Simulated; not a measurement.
Level of theory: DFT PBE, scalar-relativistic, plane waves, PAW. Cutoff 420 eV, Γ-centred meshes of about 0.25 Å⁻¹ or finer for metals and 0.3 Å⁻¹ for insulators (2π included), Gaussian smearing. No spin polarisation.

These are static total energies at zero pressure.

Two forms of Zn₂SnO₄ were relaxed alike.

A.

```cif
data_structure
_symmetry_space_group_name_H-M 'Cmmm'
_symmetry_Int_Tables_number 65
_cell_length_a 6.1395
_cell_length_b 8.8981
_cell_length_c 3.1420
_cell_angle_alpha 90.000
_cell_angle_beta 90.000
_cell_angle_gamma 90.000
_cell_volume 171.65
loop_
_atom_site_label
_atom_site_type_symbol
_atom_site_symmetry_multiplicity
_atom_site_Wyckoff_symbol
_atom_site_fract_x
_atom_site_fract_y
_atom_site_fract_z
_atom_site_occupancy
Zn1 Zn 4 f 0.25000 0.75000 0.50000 1
Sn1 Sn 2 a 0.00000 0.00000 0.00000 1
O1 O 4 h 0.77423 0.00000 0.50000 1
O2 O 4 i 0.50000 0.73366 0.00000 1
```

B.

```cif
data_structure
_symmetry_space_group_name_H-M 'Fd-3m:1'
_symmetry_Int_Tables_number 227
_cell_length_a 8.7560
_cell_length_b 8.7560
_cell_length_c 8.7560
_cell_angle_alpha 90.000
_cell_angle_beta 90.000
_cell_angle_gamma 90.000
_cell_volume 671.30
loop_
_atom_site_label
_atom_site_type_symbol
_atom_site_symmetry_multiplicity
_atom_site_Wyckoff_symbol
_atom_site_fract_x
_atom_site_fract_y
_atom_site_fract_z
_atom_site_occupancy
Zn1 Zn 16 d 0.12500 0.62500 0.12500 1
Sn1 Sn 8 a 0.50000 0.00000 0.50000 1
O1 O 32 e 0.13194 0.86806 0.13194 1
```

Question: Which would you expect to be lower, and how large is the difference?

Answer: B is lower, by 46 meV/atom. A has space group Cmmm (No. 65), 12.3 Å³/atom and a gap of 1.19 eV on its mesh; B has the spinel type, space group Fd-3m (No. 227), 12.0 Å³/atom and a gap of 0.43 eV. Counting O atoms around Sn and Zn (those within 1.25 times the shortest such distance or 1.15 times the sum of covalent radii), A has Zn 6, Sn 6 and B has Zn 6, Sn 4. Both come from trial cells of a structure search, whose lowest cell (Imma, 12.1 Å³/atom) lies 98 meV/atom below the lower of the two.

Kohn–Sham gaps at this level usually fall short of measured ones. Cells relaxed within their symmetry can be saddle points. Some types were kept out of the candidates beforehand, so the set may lack a known form.

B is favoured over A, but neither is a good candidate for the ground state, since the search found an Imma cell 98 meV/atom below B. B is a normal spinel, with Sn on the tetrahedral sites and all Zn on the octahedral ones, whereas Zn₂SnO₄ is known as an inverse spinel. There, half the Zn is tetrahedral, which suits its filled d shell and sp³-type bonding, while Sn⁴⁺ takes its usual octahedral site. The Imma cell may well be an ordered version of that arrangement, although its cation sites aren't given.

A does give Sn six oxygen neighbours, yet it lies higher, so the coordination of Sn alone doesn't set the order. Its Zn–O contacts are longer than those in B, which suggests that poorly bonded, oversized Zn octahedra offset the gain at Sn. This also fits its larger volume per atom despite the higher Sn coordination. The comparison therefore ranks two unfavourable cation arrangements and says nothing against the inverse spinel.

Cost: 3 of the runs behind this (PBE cell relaxation; inputs of 7 to 14 atoms) took 3 to 11 min of wall time each, on one thread of Intel Xeon at 2.5 GHz (Skylake/Cascade Lake). Launch command: `dft run input.yaml --threads 1 --pin off --max-ram 2560MiB --backend cpu --events-out ev --progress --plain --runs-dir out`. The hosts were shared, so the times are rough. The program was a development build.
